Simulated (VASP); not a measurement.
# Ga: equation of state

Ga, I4/mmm (no. 139), 1 atom in the cell. LDA; PAW potentials Ga_d (LDA set).

What the run is for: equation of state; Volumes (times the given one): 0.91, 0.94, 0.97, 1, 1.03, 1.06, 1.09.

## Input

INCAR:
```
GGA = CA ; ISMEAR = 1
SIGMA = 0.05 ; LWAVE = False
LCHARG = False ; ISIF = 2
NSW = 0 ; PREC = Accurate
LASPH = True ; LREAL = False
ALGO = Normal ; EDIFF = 1E-7
NELM = 120 ; GGA_COMPAT = False
ENCUT = 600 ; KPAR = 8
```

KPOINTS:
```
Automatic mesh
0
Gamma
  22 22 22
  0 0 0
```

POSCAR.step1:
```
Ga
1.0
   -1.3415544980      1.3415544980      2.2396963316
    1.3415544980     -1.3415544980      2.2396963316
    1.3415544980      1.3415544980     -2.2396963316
Ga
1
Direct
    0.0000000000      0.0000000000      0.0000000000
```

POSCAR.step2:
```
Ga
1.0
   -1.3561377546      1.3561377546      2.2640427644
    1.3561377546     -1.3561377546      2.2640427644
    1.3561377546      1.3561377546     -2.2640427644
Ga
1
Direct
    0.0000000000      0.0000000000      0.0000000000
```

POSCAR.step3:
```
Ga
1.0
   -1.3704139380      1.3704139380      2.2878765449
    1.3704139380     -1.3704139380      2.2878765449
    1.3704139380      1.3704139380     -2.2878765449
Ga
1
Direct
    0.0000000000      0.0000000000      0.0000000000
```

POSCAR.step4:
```
Ga
1.0
   -1.3843987196      1.3843987196      2.3112238365
    1.3843987196     -1.3843987196      2.3112238365
    1.3843987196      1.3843987196     -2.3112238365
Ga
1
Direct
    0.0000000000      0.0000000000      0.0000000000
```

POSCAR.step5:
```
Ga
1.0
   -1.3981065291      1.3981065291      2.3341087291
    1.3981065291     -1.3981065291      2.3341087291
    1.3981065291      1.3981065291     -2.3341087291
Ga
1
Direct
    0.0000000000      0.0000000000      0.0000000000
```

POSCAR.step6:
```
Ga
1.0
   -1.4115506858      1.4115506858      2.3565534592
    1.4115506858     -1.4115506858      2.3565534592
    1.4115506858      1.4115506858     -2.3565534592
Ga
1
Direct
    0.0000000000      0.0000000000      0.0000000000
```

POSCAR.step7:
```
Ga
1.0
   -1.4247435130      1.4247435130      2.3785785999
    1.4247435130     -1.4247435130      2.3785785999
    1.4247435130      1.4247435130     -2.3785785999
Ga
1
Direct
    0.0000000000      0.0000000000      0.0000000000
```

Commands (each step's output is kept before the next begins):
```
cat potpaw_LDA.64/Ga_d/POTCAR > POTCAR
cp POSCAR.step1 POSCAR
mpirun -np 8 vasp_std > vasp.out
cp POSCAR.step2 POSCAR
mpirun -np 8 vasp_std > vasp.out
cp POSCAR.step3 POSCAR
mpirun -np 8 vasp_std > vasp.out
cp POSCAR.step4 POSCAR
mpirun -np 8 vasp_std > vasp.out
cp POSCAR.step5 POSCAR
mpirun -np 8 vasp_std > vasp.out
cp POSCAR.step6 POSCAR
mpirun -np 8 vasp_std > vasp.out
cp POSCAR.step7 POSCAR
mpirun -np 8 vasp_std > vasp.out
```

## Result

- Equilibrium volume (A^3/atom): 17.195
- Bulk modulus (GPa): 65.4
- Pressure derivative of the modulus: 4.7
- Volume at zero printed pressure (A^3/atom): 17.167

Energy over volume:

| Volume (A^3/atom) | Energy (eV/atom) | Pressure (GPa) |
|---|---|---|
| 16.1237 | -3.54690 | 4.72 |
| 16.6553 | -3.55864 | 2.15 |
| 17.1868 | -3.56230 | -0.10 |
| 17.7184 | -3.55924 | -1.94 |
| 18.2499 | -3.55049 | -3.50 |
| 18.7815 | -3.53702 | -4.81 |
| 19.3131 | -3.51953 | -5.91 |

Limits: Every volume keeps the cell's shape and the atoms' fractional positions, so the modulus is that of a clamped cell, stiffer than the relaxed one, above all in layered crystals.

VASP 6.6.1 took 87 s on 8 cores (Intel Xeon 6975P-C (Granite Rapids)), a shared host.
